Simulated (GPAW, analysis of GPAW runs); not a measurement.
# Vacancy formation of the monovacancy in Ag (PBE) (GPAW)

Aim: the vacancy formation of the monovacancy in Ag, to be set beside the measurement. Set-up: PBE, plane waves 150 eV, 32-site cell, PBE lattice, k: 3x3x3. The model is a cell of 32 host atoms with 1 Ag taken out. The formation energy is the energy of the cell with the vacancy less that of the same number of atoms in the perfect cell.

What was measured. Vacancy formation energy: 1.11 eV (quoted in “Nonuniversal structure of point defects in face-centered cubic metals”, 2021, Pui-Wai Ma and S. L. Dudarev, quoting earlier work (1991)).

Method: GPAW plane-wave PAW DFT, PBE; relaxation of all atoms of a defect supercell, in GPAW 26.7.0.

### Step 1. Set-up

The cell holds 31 atoms: 31 Ag. Its edges and angles: a = 7.654 Å, b = 7.654 Å, c = 7.654 Å, α = 90.0°, β = 90.0°, γ = 90.0°. It derives from Ag (space group Fm-3m). Nearest the centre at fractional (0.500, 0.500, 0.500): Ag11 at 2.71 Å, Ag29 at 2.71 Å, Ag30 at 2.71 Å, Ag18 at 2.71 Å, Ag31 at 2.71 Å, Ag8 at 2.71 Å, Ag16 at 2.71 Å, Ag15 at 2.71 Å.

The host's primitive cell comes from a first run (GPAW plane-wave PAW DFT, PBE; relaxation of cell and atoms of a defect-free cell): vectors of 2.706, 2.706 and 2.706 Å. That is 14.01 Å³ an atom, 17.8 % under the diffraction cell's volume. The supercell is built on it.

### Step 2. Relaxation, charge 0

Every later number rests on the structure around the defect, so the atoms are relaxed at the host's lattice first.

run.py reads:

```python
import numpy as np
from ase.io import read, write
from ase.parallel import parprint, world
from gpaw import GPAW, PW
from ase.optimize import BFGS

atoms = read('POSCAR')
calc = GPAW(mode=PW(150),
            xc='PBE',
            kpts={'size': (3, 3, 3), 'gamma': True},
            occupations={'name': 'fermi-dirac', 'width': 0.1},
            nbands=369,
            convergence={'density': 1e-05, 'forces': 0.001},
            maxiter=150,
            symmetry={'point_group': False},
            txt='gpaw.txt')
atoms.calc = calc
opt = BFGS(atoms, trajectory='relax.traj', logfile='-')
done = opt.run(fmax=0.02, steps=80)
parprint('Converged:', done)
energy = atoms.get_potential_energy()
forces = atoms.get_forces()
parprint(f'Energy: {energy:.6f} eV, largest force {np.linalg.norm(forces, axis=1).max():.4f} eV/A')
calc.write('gs.gpw')
write('final.xyz', atoms)
for s in range(calc.get_number_of_spins()):
    parprint('Levels (eV), spin', s, calc.get_eigenvalues(kpt=0, spin=s)[-16:].round(3))
```

POSCAR reads:

```
Ag
 1.0000000000000000
     7.6544060001182626    0.0000000000000000   -0.0000000000000031
     0.0000000000000000    7.6544060001182626   -0.0000000000000031
     0.0000000000000000    0.0000000000000000    7.6544060001182608
 Ag 
  31
Direct
  0.0000000000000000  0.0000000000000000  0.0000000000000000
  0.0000000000000000  0.2500000000000000  0.2500000000000000
  0.2500000000000000  0.0000000000000000  0.2500000000000000
  0.2500000000000000  0.2500000000000000  0.0000000000000000
  0.0000000000000000  0.0000000000000000  0.4999999999999999
  0.0000000000000000  0.2500000000000000  0.7500000000000000
  0.2500000000000000  0.0000000000000000  0.7500000000000000
  0.2500000000000000  0.2500000000000000  0.4999999999999999
  0.0000000000000000  0.5000000000000000  0.0000000000000000
  0.0000000000000000  0.7499999999999999  0.2500000000000000
  0.2500000000000000  0.5000000000000000  0.2500000000000000
  0.2500000000000000  0.7499999999999999 -0.0000000000000000
  0.0000000000000000  0.5000000000000000  0.4999999999999999
  0.0000000000000000  0.7499999999999999  0.7500000000000000
  0.2500000000000000  0.5000000000000000  0.7500000000000000
  0.2500000000000000  0.7499999999999999  0.4999999999999999
  0.5000000000000000  0.0000000000000000  0.0000000000000000
  0.5000000000000000  0.2500000000000000  0.2500000000000000
  0.7499999999999999  0.0000000000000000  0.2500000000000000
  0.7499999999999999  0.2500000000000000 -0.0000000000000000
  0.5000000000000000  0.0000000000000000  0.4999999999999999
  0.5000000000000000  0.2500000000000000  0.7500000000000000
  0.7499999999999999  0.0000000000000000  0.7500000000000000
  0.7499999999999999  0.2500000000000000  0.4999999999999999
  0.5000000000000000  0.5000000000000000  0.0000000000000000
  0.5000000000000000  0.7499999999999999  0.2500000000000000
  0.7499999999999999  0.5000000000000000  0.2500000000000000
  0.7499999999999999  0.7499999999999999 -0.0000000000000000
  0.5000000000000000  0.7499999999999999  0.7500000000000000
  0.7499999999999999  0.5000000000000000  0.7500000000000000
  0.7499999999999999  0.7499999999999999  0.4999999999999999
```

On the command line:

```
$ OMP_NUM_THREADS=1 mpirun -n 4 gpaw python run.py > stdout
```

The program printed:

```text
__  _  _
 | _ |_)|_||  |
 |__||  | ||/\| - 26.7.0

Input parameters:
  mode=PW(ecut=150.0),
  convergence={'density': 1e-05, 'forces': 0.001},
  kpts=MonkhorstPack(size=(3, 3, 3), gamma=True),
  maxiter=150,
  nbands=369,
  occupations=Occupations(name='fermi-dirac', width=0.1),
  symmetry=Symmetry(point_group=False),
  xc=XC(name='PBE')

Diagonalizing LCAO Hamiltonian
Converting LCAO to pw mode

           Ag       Ag
              Ag        Ag
        Ag     Ag Ag     Ag
          AgAg       Ag
           AgAg     AgAg

       Ag     Ag Ag     Ag
        Ag     Ag Ag     Ag
          AgAg     AgAg
             Ag       Ag
       Ag        Ag

Atoms  # Å, Bohr magnetons
|    | symbol |        x |        y |         z |    initial magnetic moments |
|----|--------|----------|----------|-----------|-----------------------------|
|  0 |     Ag | 0.000000 | 0.000000 |  0.000000 | ( 0.0000,  0.0000,  0.0000) |
|  1 |     Ag | 0.000000 | 1.913602 |  1.913602 | ( 0.0000,  0.0000,  0.0000) |
|  2 |     Ag | 1.913602 | 0.000000 |  1.913602 | ( 0.0000,  0.0000,  0.0000) |
|  3 |     Ag | 1.913602 | 1.913602 | -0.000000 | ( 0.0000,  0.0000,  0.0000) |
|  4 |     Ag | 0.000000 | 0.000000 |  3.827203 | ( 0.0000,  0.0000,  0.0000) |
|  5 |     Ag | 0.000000 | 1.913602 |  5.740805 | ( 0.0000,  0.0000,  0.0000) |
|  6 |     Ag | 1.913602 | 0.000000 |  5.740805 | ( 0.0000,  0.0000,  0.0000) |
|  7 |     Ag | 1.913602 | 1.913602 |  3.827203 | ( 0.0000,  0.0000,  0.0000) |
|  8 |     Ag | 0.000000 | 3.827203 | -0.000000 | ( 0.0000,  0.0000,  0.0000) |
|  9 |     Ag | 0.000000 | 5.740805 |  1.913602 | ( 0.0000,  0.0000,  0.0000) |
| 10 |     Ag | 1.913602 | 3.827203 |  1.913602 | ( 0.0000,  0.0000,  0.0000) |
| 11 |     Ag | 1.913602 | 5.740805 | -0.000000 | ( 0.0000,  0.0000,  0.0000) |
| 12 |     Ag | 0.000000 | 3.827203 |  3.827203 | ( 0.0000,  0.0000,  0.0000) |
| 13 |     Ag | 0.000000 | 5.740805 |  5.740805 | ( 0.0000,  0.0000,  0.0000) |
| 14 |     Ag | 1.913602 | 3.827203 |  5.740805 | ( 0.0000,  0.0000,  0.0000) |
| 15 |     Ag | 1.913602 | 5.740805 |  3.827203 | ( 0.0000,  0.0000,  0.0000) |
[...]
Unit cell  # Å
| periodic |        x |        y |         z |  lengths |    angles |
|----------|----------|----------|-----------|----------|-----------|
|      yes | 7.654406 | 0.000000 | -0.000000 | 7.654406 | 90.000000 |
|      yes | 0.000000 | 7.654406 | -0.000000 | 7.654406 | 90.000000 |
|      yes | 0.000000 | 0.000000 |  7.654406 | 7.654406 | 90.000000 |

Number of symmetries: 1
Symmetry operations  # r_c * U_cc + t_c -> r_c
|   | kind |            matrix            |
|---|------|------------------------------|
| 0 |  E   |  1, 0, 0,  0, 1, 0,  0, 0, 1 |

BZ-sampling:
  Number of BZ points: 27
  Number of IBZ points: 14

  Monkhorst-Pack size: [3, 3, 3]
  Monkhorst-Pack shift: [0, 0, 0]

K-points  # in reciprocal-cell coordinates
|     |                                coordinates |     weight |
|-----|--------------------------------------------|------------|
|   0 | (  0.00000000,   0.00000000,   0.00000000) | 0.03703704 |
|   1 | (  0.00000000,   0.00000000,   0.33333333) | 0.07407407 |
|   2 | (  0.00000000,   0.33333333,  -0.33333333) | 0.07407407 |
|   3 | (  0.00000000,   0.33333333,   0.00000000) | 0.07407407 |
|   4 | (  0.00000000,   0.33333333,   0.33333333) | 0.07407407 |
|   5 | (  0.33333333,  -0.33333333,  -0.33333333) | 0.07407407 |
|   6 | (  0.33333333,  -0.33333333,   0.00000000) | 0.07407407 |
|   7 | (  0.33333333,  -0.33333333,   0.33333333) | 0.07407407 |
|   8 | (  0.33333333,   0.00000000,  -0.33333333) | 0.07407407 |
|   9 | (  0.33333333,   0.00000000,   0.00000000) | 0.07407407 |
| ... |                                            |            |
|  13 | (  0.33333333,   0.33333333,   0.33333333) | 0.07407407 |

Plane wave coefficients: 1875
Cutoff: 150.0 eV

Spin-components: 1 (collinear spins)
Bands:           369
Projectors:      186
Spin-degeneracy: 2
Datatype:        complex128

Density:
  Valence electrons: 527.0
  Components: 1
  Grid points: [24 24 24]
  Charge: 0.0  # |e|

Potential:
  Grid points: [24 24 24]

species:
  Ag:
    name:    Silver
    Z:       47.0
    valence: 17
    core:    30
    charge:  0.0  # [|e|]
    compensation charges:
      type: gauss
      rc: 0.40  # [Å]
      lmax: 2
    cutoffs:
      filter: 2.35  # [Å]
      core: 2.19  # [Å]
    projectors
    | kind |    occ | energy [eV] | rcut [Å] |
    |------|--------|-------------|----------|
    |   5s |  1.000 |      -4.401 |    1.286 |
    |   4p |  6.000 |     -58.577 |    1.328 |
    |   5p |  0.000 |      -0.738 |    1.328 |
    |   4d | 10.000 |      -7.446 |    1.180 |
    |    s |        |      22.811 |    1.286 |
    |    d |        |      19.766 |    1.180 |

    Using partial waves for Ag as LCAO basis

Reference energy: -4482532.616965  # eV

eigensolver:
  PPCG
  Converge bands: occupied
  niter=2

density mixing:
  MSR1-Mixer
  Pratt-step length: 0.05
  Maximum mixing coefficient: 0.75
  Old densities: 10
  SVD Regularization: 0.005
  Good broyden scale: 1.0
  Trust region scale: 1.0
  Backstep threshold: 4.0
  History deletion threshold: 6.0
  Fourier metric: weight=20.0, sigma=0.015

occupation numbers:
  Fermi-Dirac:
    width: 0.1000  # eV

poisson solver:
  ecut: 1200.0  # eV

xc functional:
  name: PBE with 2 nearest neighbor stencil

Initialization done in: 11.824 s

convergence criteria:
- Maximum integral of absolute [dens]ity change: 1e-05 electrons / valence electron
- Maximum change in the atomic [forces] across last 2 cycles: 0.001 eV/Ang OR
Maximum error relative to the maximum force is below inf
- Maximum [total energy] change in last 3 cyles: 0.0005 eV / valence electron
- Maximum integral of absolute [eigenst]ate change: 4e-08 eV^2 / valence electron
maximum number of iterations: 150

SCF iterations
|iter     | |      energy | eigst |  dens |force |
|---------|-|-------------|-------|-------|------|
|iter:   1| |   97.106160 | -0.81 |       |      |
|iter:   2| |  103.486508 | -2.54 | -1.07 |      |
|iter:   3| |  125.711552 | -1.54 | -1.10 |      |
|iter:   4| |  127.092689 | -2.63 | -1.77 |      |
|iter:   5| |  127.546360 | -3.40 | -2.08 |      |
|iter:   6| |  127.458600 | -4.23 | -2.29 |      |
|iter:   7| |  127.458441c| -4.95 | -2.83 |      |
|iter:   8| |  127.458725c| -6.11 | -3.75 |      |
|iter:   9| |  127.458708c| -7.12 | -4.00 |      |
|iter:  10| |  127.458720c| -8.02c| -4.26 |      |
|iter:  11| |  127.458722c| -7.50c| -4.66 |      |
|iter:  12| |  127.458722c| -8.07c| -5.00c|      |
[...]
Energy contributions:
  Kinetic:       -1409.953738
  Coulomb:        1522.775822
  Zero:              0.782380
  External:          0.000000
  Xc:               13.762841
  Entropy:          -0.357951
  Spinorbit:         0.000000
  ----------------------------
  Free energy:     127.009353
  Extrapolated:    127.188329

dipole moment: (99.016085, 198.048131, 49.532442)  # |e|*Ang

Fermi level: 10.868
Eigenvalues  # (at kpt = [0.000, 0.000, 0.000])
| band index |      eig [eV] | occ [0-2] |
|------------|---------------|-----------|
[...]
|        ... |               |           |
[...]
|        ... |               |           |
[...]
No gap
No difference between direct/indirect transitions

Forces  # eV/Ang
|        x |        y |        z |
|----------|----------|----------|
[...]
Ag       Ag
              Ag        Ag
        Ag     Ag Ag     Ag
          AgAg       Ag
           AgAg     AgAg

       Ag     Ag Ag     Ag
        Ag     Ag Ag     Ag
          AgAg     AgAg
             Ag       Ag
       Ag        Ag

Atoms  # Å, Bohr magnetons
|    | symbol |        x |         y |        z |    initial magnetic moments |
|----|--------|----------|-----------|----------|-----------------------------|
[...]
Unit cell  # Å
| periodic |        x |        y |         z |  lengths |    angles |
|----------|----------|----------|-----------|----------|-----------|
|      yes | 7.654406 | 0.000000 | -0.000000 | 7.654406 | 90.000000 |
|      yes | 0.000000 | 7.654406 | -0.000000 | 7.654406 | 90.000000 |
|      yes | 0.000000 | 0.000000 |  7.654406 | 7.654406 | 90.000000 |

Initialization done in: 2.162 s

convergence criteria:
- Maximum integral of absolute [dens]ity change: 1e-05 electrons / valence electron
- Maximum change in the atomic [forces] across last 2 cycles: 0.001 eV/Ang OR
Maximum error relative to the maximum force is below inf
- Maximum [total energy] change in last 3 cyles: 0.0005 eV / valence electron
- Maximum integral of absolute [eigenst]ate change: 4e-08 eV^2 / valence electron
maximum number of iterations: 150

SCF iterations
|iter     | |      energy | eigst |  dens |force |
|---------|-|-------------|-------|-------|------|
|iter:   1| |  127.182425c| -5.29 |       |      |
|iter:   2| |  127.184814c| -6.31 | -3.23 |      |
|iter:   3| |  127.186624c| -5.79 | -3.36 |      |
|iter:   4| |  127.186675c| -6.36 | -3.76 |      |
|iter:   5| |  127.186712c| -6.89 | -4.06 |      |
|iter:   6| |  127.186725c| -7.60c| -4.45 |      |
|iter:   7| |  127.186724c| -7.52c| -4.98 |      |
|iter:   8| |  127.186724c| -8.50c| -5.46c|-1.42 |
|iter:   9| |  127.186725c| -8.90c| -5.81c|-3.05c|

Converged in 9 steps
SCF loop duration: 114.345 s (12.705 s/step)
Energy contributions relative to reference atoms: (reference = -4482532.616965)

Energy contributions:
  Kinetic:       -1410.041262
  Coulomb:        1522.849485
  Zero:              0.783015
  External:          0.000000
  Xc:               13.774268
  Entropy:          -0.357563
  Spinorbit:         0.000000
  ----------------------------
  Free energy:     127.007943
  Extrapolated:    127.186725

dipole moment: (-198.046096, 198.046143, -198.046082)  # |e|*Ang

Fermi level: 10.868
Eigenvalues  # (at kpt = [0.000, 0.000, 0.000])
| band index |      eig [eV] | occ [0-2] |
|------------|---------------|-----------|
[...]
|        ... |               |           |
[...]
|        ... |               |           |
[...]
No gap
No difference between direct/indirect transitions

Forces  # eV/Ang
|        x |        y |        z |
|----------|----------|----------|
[...]
Ag       Ag
              Ag        Ag
        Ag     Ag Ag     Ag
          AgAg       Ag
           AgAg     AgAg

       Ag     Ag Ag     Ag
        Ag     Ag Ag     Ag
          AgAg     AgAg
             Ag       Ag
       Ag        Ag

Atoms  # Å, Bohr magnetons
|    | symbol |        x |         y |        z |    initial magnetic moments |
|----|--------|----------|-----------|----------|-----------------------------|
[...]
| 23 |     Ag | 5.707255 |  1.947144 | 3.827203 | ( 0.0000,  0.0000,  0.0000) |
| 24 |     Ag | 3.827203 |  3.827203 | 0.000000 | ( 0.0000,  0.0000,  0.0000) |
| 25 |     Ag | 3.827203 |  5.707263 | 1.947133 | ( 0.0000,  0.0000,  0.0000) |
| 26 |     Ag | 5.707255 |  3.827203 | 1.947134 | ( 0.0000,  0.0000,  0.0000) |
| 27 |     Ag | 5.733929 |  5.733936 | 0.000000 | ( 0.0000,  0.0000,  0.0000) |
| 28 |     Ag | 3.827203 |  5.707263 | 5.707273 | ( 0.0000,  0.0000,  0.0000) |
| 29 |     Ag | 5.707255 |  3.827203 | 5.707272 | ( 0.0000,  0.0000,  0.0000) |
| 30 |     Ag | 5.707254 |  5.707262 | 3.827203 | ( 0.0000,  0.0000,  0.0000) |

Unit cell  # Å
| periodic |        x |        y |         z |  lengths |    angles |
|----------|----------|----------|-----------|----------|-----------|
|      yes | 7.654406 | 0.000000 | -0.000000 | 7.654406 | 90.000000 |
|      yes | 0.000000 | 7.654406 | -0.000000 | 7.654406 | 90.000000 |
|      yes | 0.000000 | 0.000000 |  7.654406 | 7.654406 | 90.000000 |

Initialization done in: 2.203 s

convergence criteria:
- Maximum integral of absolute [dens]ity change: 1e-05 electrons / valence electron
- Maximum change in the atomic [forces] across last 2 cycles: 0.001 eV/Ang OR
Maximum error relative to the maximum force is below inf
- Maximum [total energy] change in last 3 cyles: 0.0005 eV / valence electron
- Maximum integral of absolute [eigenst]ate change: 4e-08 eV^2 / valence electron
maximum number of iterations: 150

SCF iterations
|iter     | |      energy | eigst |  dens |force |
|---------|-|-------------|-------|-------|------|
|iter:   1| |  127.178048c| -5.03 |       |      |
|iter:   2| |  127.181776c| -6.10 | -3.14 |      |
|iter:   3| |  127.185085c| -5.58 | -3.27 |      |
|iter:   4| |  127.185533c| -6.08 | -3.70 |      |
|iter:   5| |  127.185577c| -6.65 | -4.00 |      |
|iter:   6| |  127.185635c| -7.23 | -4.26 |      |
|iter:   7| |  127.185632c| -8.24c| -4.75 |      |
|iter:   8| |  127.185631c| -8.50c| -5.39c|-1.22 |
|iter:   9| |  127.185632c| -9.10c| -5.83c|-3.00c|

Converged in 9 steps
SCF loop duration: 120.234 s (13.359 s/step)
Energy contributions relative to reference atoms: (reference = -4482532.616965)

Energy contributions:
  Kinetic:       -1410.072890
  Coulomb:        1522.874484
  Zero:              0.783883
  External:          0.000000
  Xc:               13.778701
  Entropy:          -0.357092
  Spinorbit:         0.000000
  ----------------------------
  Free energy:     127.007086
  Extrapolated:    127.185632

dipole moment: (-198.043908, 198.043952, -198.043931)  # |e|*Ang

Fermi level: 10.868
Eigenvalues  # (at kpt = [0.000, 0.000, 0.000])
| band index |      eig [eV] | occ [0-2] |
|------------|---------------|-----------|
[...]
|        ... |               |           |
[...]
|        271 |        12.598 |     0.000 |
|        272 |        12.598 |     0.000 |
|        273 |        12.598 |     0.000 |
|        274 |        15.431 |     0.000 |
|        275 |        15.431 |     0.000 |
|        276 |        15.431 |     0.000 |
|        277 |        15.736 |     0.000 |
|        ... |               |           |
|        368 |        30.299 |     0.000 |

No gap
No difference between direct/indirect transitions

Forces  # eV/Ang
|        x |        y |        z |
|----------|----------|----------|
[...]
|  0.00141 | -0.00147 |  0.00000 |  # Ag  23
|  0.00000 |  0.00000 | -0.00000 |  # Ag  24
|  0.00000 |  0.00151 | -0.00157 |  # Ag  25
|  0.00144 |  0.00000 | -0.00155 |  # Ag  26
| -0.00092 | -0.00087 | -0.00000 |  # Ag  27
|  0.00000 |  0.00151 |  0.00157 |  # Ag  28
|  0.00144 |  0.00000 |  0.00155 |  # Ag  29
|  0.00141 |  0.00147 |  0.00000 |  # Ag  30

# Writing to gs.gpw (mode='')
```

Elapsed: 12 min, on 4 MPI ranks of Arm Neoverse V1, shared host; peak memory 1.3 GiB; 48 min of CPU time.

The run converged, but on settings that a careful run would not use, so its numbers are not the defect's.

(Continued in part 2 of 2.)

[Logs are printed without paths, hosts, clocks, repeated set-up lines and the standing remarks that a program may print on its own settings, such as how far it seeks lower states.]

[Hosts, paths, dates, database ids (printed as entryN), source tags and the programs' standing remarks are cut or masked in the printed files.]

[For some hosts the program warned that the k-mesh of the response run may be too coarse for force constants and the static dielectric constant; such warnings are not shown here.]
